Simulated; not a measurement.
A relaxation of cell and atoms of an ordered 8-atom cell of Ga3BSb4 on the zincblende lattice (P-43m) with the program, at the level r2SCAN. It starts from the PBE minimum.

The input:
```yaml
crystal:
  lattice:
    - [5.9808309928, 0.0, 0.0]
    - [0.0, 5.9808309928, 0.0]
    - [0.0, 0.0, 5.9808309928]
  atoms:
    - { symbol: B, position: [0.0, 0.0, 0.0] }
    - { symbol: Sb, position: [0.2295894152, 0.2295894152, 0.2295894152] }
    - { symbol: Ga, position: [0.5, 0.5, 0.0] }
    - { symbol: Sb, position: [0.7704105848, 0.7704105848, 0.2295894152] }
    - { symbol: Ga, position: [0.5, 0.0, 0.5] }
    - { symbol: Sb, position: [0.7704105848, 0.2295894152, 0.7704105848] }
    - { symbol: Ga, position: [0.0, 0.5, 0.5] }
    - { symbol: Sb, position: [0.2295894152, 0.7704105848, 0.7704105848] }
kpoints:
  mp_grid: { grid: [4, 4, 4] }
hamiltonian:
  xc: r2scan
scf:
  occupations: { method: fermi_dirac, width: 0.02 }
relax:
  f_tol: 0.005
  cell: {}
```

Run as `dft run input.yaml --threads 4 --pin off --max-ram 6451MiB --backend cpu --events-out ev --progress --plain --runs-dir out`. Wall time 36 s on 4 threads of Arm Neoverse V1 (shared host), load about 0.3 per core; peak host memory 0.97 GiB.

Question: Predict the output.

Answer: The log, with set-up remarks and timings taken out:
```
Pseudopotential: B, paw, valence charge 3, recommended cutoff 500 eV (meta_gga)
Pseudopotential: Sb, paw, valence charge 15, recommended cutoff 500 eV (meta_gga)
Pseudopotential: Ga, paw, valence charge 13, recommended cutoff 500 eV (meta_gga)
Functional definition: r2SCAN
Crystal: 8 atoms, lattice volume = 213.936 Å³
Basis set: ecut = 500 eV, 5449 PW (Γ)
Bands: 62, of which v1, the nominal top of the filled ones, is band 51 counted from 1 (50 counted from 0)
Symmetry: 24 space group operations
Space group: P-43m (ITA 215)
k-points: 10 of 64 (time reversal used)
relax step 1: F+E_penalty+E_count = -37523.81117559 eV  max|allowed force component| = 9.886e-2 eV/Å  Δτ_max = 0.0000 Å  P = -1.917 GPa  Ω = 213.936 Å³
relax step 2: F+E_penalty+E_count = -37523.83281922 eV  max|allowed force component| = 1.174e-1 eV/Å  Δτ_max = 0.0319 Å  P = +1.557 GPa  Ω = 202.159 Å³
relax step 3: F+E_penalty+E_count = -37523.86084780 eV  max|allowed force component| = 1.776e-2 eV/Å  Δτ_max = 0.0190 Å  P = -0.066 GPa  Ω = 207.146 Å³
relax step 4: F+E_penalty+E_count = -37523.86104875 eV  max|allowed force component| = 5.474e-3 eV/Å  Δτ_max = 0.0035 Å  P = -0.028 GPa  Ω = 207.026 Å³
relax step 5: F+E_penalty+E_count = -37523.86108851 eV  max|allowed force component| = 1.903e-6 eV/Å  Δτ_max = 0.0008 Å  P = -0.000 GPa  Ω = 206.930 Å³
relax step 6: F+E_penalty+E_count = -37523.85998223 eV  max|allowed force component| = 1.941e-5 eV/Å  Δτ_max = 0.0000 Å  P = -0.005 GPa  Ω = 206.930 Å³  (SCF on a basis re-selected at this cell)
Free energy (F): -37523.859982 eV
Internal energy: -37523.859914 eV  (E = F + TS)
E sigma→0 (E₀):  -37523.859948 eV
Entropy (-TS):   -0.000068 eV (-0.008 meV/atom)
Fermi energy:    8.353622 eV
--- Forces (eV/Å), atoms counted from 1 ---
  atom   1  B       0.00000      0.00000      0.00000
  atom   2  Sb    -0.00002    -0.00002    -0.00002
  atom   3  Ga      0.00000      0.00000      0.00000
  atom   4  Sb      0.00002      0.00002    -0.00002
  atom   5  Ga      0.00000      0.00000      0.00000
  atom   6  Sb      0.00002    -0.00002      0.00002
  atom   7  Ga      0.00000      0.00000      0.00000
  atom   8  Sb    -0.00002      0.00002      0.00002
--- Stress (GPa, compression-positive) ---
       -0.004776       0.000000       0.000000
        0.000000      -0.004776       0.000000
        0.000000       0.000000      -0.004776
  P = ⅓ Tr σ = -0.0048 GPa (-0.048 kbar)
--- Relaxed structure (5 steps of the walk, 5 accepted, 1 SCFs on fresh bases) ---
  F+E_penalty+E_count = -37523.85998223 eV   max|allowed force component| = 1.941e-5 eV/Å
  cell:  # Å, volume = 206.9300 Å³
    - [5.914815, 0.000000, 0.000000]
    - [0.000000, 5.914815, 0.000000]
    - [0.000000, 0.000000, 5.914815]
  atoms:
    - { symbol: B, position: [0.000000, 0.000000, 0.000000] }
    - { symbol: Sb, position: [0.231085, 0.231085, 0.231085] }
    - { symbol: Ga, position: [0.500000, 0.500000, 0.000000] }
    - { symbol: Sb, position: [0.768915, 0.768915, 0.231085] }
    - { symbol: Ga, position: [0.500000, 0.000000, 0.500000] }
    - { symbol: Sb, position: [0.768915, 0.231085, 0.768915] }
    - { symbol: Ga, position: [0.000000, 0.500000, 0.500000] }
    - { symbol: Sb, position: [0.231085, 0.768915, 0.768915] }
```
Only the leading digits can be foreseen; the rest is this run's record.

The walk took 5 steps, besides SCFs solved again on a fresh basis, and changed the volume by -3.3 %. The last SCF, on a fresh basis, lies 6.1 meV an atom below the first. Final cell: space group P-43m (No. 215), cubic; conventional cell a = 5.915 Å, 25.87 Å³ an atom. B is surrounded by 4 Sb at 2.37 Å; Sb is surrounded by 1 B at 2.37 Å and 3 Ga at 2.63 Å; Ga is surrounded by 4 Sb at 2.63 Å.

Computed, not measured; no magnetism was allowed, and whether the structure is a known phase isn't checked.
